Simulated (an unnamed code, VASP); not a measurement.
## One calculation of Fe, two programs

File POSCAR:

```
Fe
1.0
    0.0000000000      1.7506080061      1.7506080061
    1.7506080061      0.0000000000      1.7506080061
    1.7506080061      1.7506080061      0.0000000000
Fe
1
Direct
    0.0000000000      0.0000000000      0.0000000000
```

Contents of INCAR.step1:

```
SYSTEM = Fe
PREC = Accurate
ENCUT = 520
ISMEAR = -1
SIGMA = 0.1
LREAL = .FALSE.
LASPH = .TRUE.
NELM = 60
NBANDS = 10
GGA = PE
ALGO = Normal
EDIFF = 1E-4
LWAVE = .TRUE.
LCHARG = .FALSE.
```

File INCAR.step2:

```
SYSTEM = Fe
PREC = Accurate
ENCUT = 520
EDIFF = 1E-7
ISMEAR = -1
SIGMA = 0.1
LREAL = .FALSE.
LASPH = .TRUE.
NELM = 60
ALGO = Normal
ISIF = 2
LWAVE = .FALSE.
LCHARG = .FALSE.
METAGGA = R2SCAN
LMIXTAU = .TRUE.
NBANDS = 10
ISTART = 1
```

The input KPOINTS:

```
Automatic mesh
0
G
  18 18 18
  0 0 0
```

Input for the unnamed code:

```yaml
crystal:
  lattice:
    - [0.0, 1.7506080061, 1.7506080061]
    - [1.7506080061, 0.0, 1.7506080061]
    - [1.7506080061, 1.7506080061, 0.0]
  atoms:
    - { symbol: Fe, position: [0.0, 0.0, 0.0] }
hamiltonian:
  xc: r2scan
  pseudopotentials:
    kind: paw
    paw:
      Fe: "pseudopotentials/Fe.paw"
basis:
  ecutwfc: 500
  fft_grid_basis: typed
kpoints:
  mp_grid: { grid: [18, 18, 18], shift: [0, 0, 0] }
magnetization:
  spin_polarized: false
scf:
  occupations: { method: fermi_dirac, width: 0.1 }
  lower_state_search: "off"
output:
  stress: true
  write_density: true
  write_potential: true
  elf: true
  volumetric_format: npy
```

Alike in both runs: task single point; functional r2SCAN; k mesh 18 × 18 × 18; occupations fermi-dirac, width 0.1 eV; no spin polarisation.

|  | VASP | unnamed code |
| --- | --- | --- |
| version | VASP 6.6.1 | unnamed code |
| potentials or method | VASP PAW PBE potentials, release 64 (Fe) | plane waves (500 eV) with PAW, scalar-relativistic |
| plane-wave cutoff (eV) | 520 | 500 |
| valence electrons in the cell | 8 | 16 |

```tsv
	VASP	unnamed code	unnamed code less VASP
pressure (GPa)	-19.7	-20.3	-0.63
```

The two sets of potentials don't hold the same shells in valence.

Caveats: so large a pressure means that the cell lies far from this level's equilibrium, or that cutoff or potentials fall short (VASP); the potentials were made for another functional, which shifts forces and pressure (VASP); the run has no spin polarisation. Spin polarisation is off, so any magnetic state and its effect on volume and gap are missing.

Run times:

|  | unnamed code | VASP |
| --- | --- | --- |
| wall time | 8.7 s | not given |
| run on | 1 thread | 1 core |
| processor | Intel Xeon Platinum 8259CL (Skylake/Cascade Lake) | Intel Xeon Platinum 8488C (Sapphire Rapids) |
| launch command | `dft run input.yaml --threads 1 --pin off --max-ram 3584MiB --backend cpu --events-out ev --progress --plain --runs-dir out` | `mpirun -np 1 vasp_std > vasp.out` |

Each time is that of a single run on a shared host, so it is rough. A run may also have computed things that aren't shown. The unnamed code was a development build. These times show the scale of the cost.
